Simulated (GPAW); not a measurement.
## GaF in GPAW: convergence with basis set

Input of the first run (basis set lcao:sz(dzp)); the others differ in this setting and in those tied to it:

File run.py:

```python
from ase.dft.bandgap import bandgap
from ase.io import read, write
from gpaw import GPAW

atoms = read('POSCAR')

calc = GPAW(mode='lcao',
            h=0.16,
            basis='sz(dzp)',
            xc='LDA',
            kpts={'size': (9, 9, 9), 'gamma': True},
            occupations={'name': 'fermi-dirac', 'width': 0.05},
            convergence={'density': 1e-05, 'energy': 1e-05},
            maxiter=100,
            txt='gpaw.txt')
atoms.calc = calc
energy = atoms.get_potential_energy()
forces = atoms.get_forces()
calc.write('gs.gpw')
write('result.traj', atoms)
print(f'Energy: {energy:.6f} eV')
print('Forces (eV/A):')
print(forces.round(4))
print('Fermi level:', round(calc.get_fermi_level(), 4), 'eV')
print(f'Gap: {bandgap(calc)[0]:.4f} eV, direct: {bandgap(calc, direct=True)[0]:.4f} eV')
```

POSCAR

```
GaF
1.0
    0.0000000000      2.5769602800      2.5769602800
    2.5769602800      0.0000000000      2.5769602800
    2.5769602800      2.5769602800      0.0000000000
Ga F
1 1
Direct
    0.2500000000      0.2500000000      0.2500000000
    0.0000000000      0.0000000000      0.0000000000
```

Potentials or basis: the program's PAW data sets (release 1.2.1) made for this functional, lcao:sz(dzp).

The run is started by

```console
$ OMP_NUM_THREADS=1 python run.py
```

The cell was built by a generator and needn't be a form met in nature.

Hardware: 1 thread of Arm Neoverse V1, with other jobs on the host.

Q: The values tried are lcao:sz(dzp), lcao:szp(dzp), lcao:dz(dzp), lcao:dzp, fd, pw, loosest first. From which on does the gap on the mesh stay within 0.01 eV of the tightest run that finished?

A: From fd on.

| basis set | energy less the tightest run, at zero smearing (meV/atom) | gap on the mesh (eV) | SCF cycles | CPU time (s) | peak memory (GiB) |
| --- | --- | --- | --- | --- | --- |
| lcao:sz(dzp) | 500.10 | 1.201 | 8 | 23 | 0.16 |
| lcao:szp(dzp) | 368.75 | 0.889 | 9 | 95 | 0.17 |
| lcao:dz(dzp) | 203.52 | 1.219 | 9 | 33 | 0.16 |
| lcao:dzp | 173.62 | 1.046 | 9 | 110 | 0.18 |
| fd | -104.29 | 0.981 | 9 | 26 | 0.24 |
| pw | 0.00 | 0.975 | 9 | 15 | 0.16 |

Not settled before the last step: the energy (to 1 meV/atom). The tightest run that finished is the yardstick and may itself not be fully converged.

Caveat, for the tightest run too: an odd mesh through Γ misses points on the zone boundary, where band edges often lie.
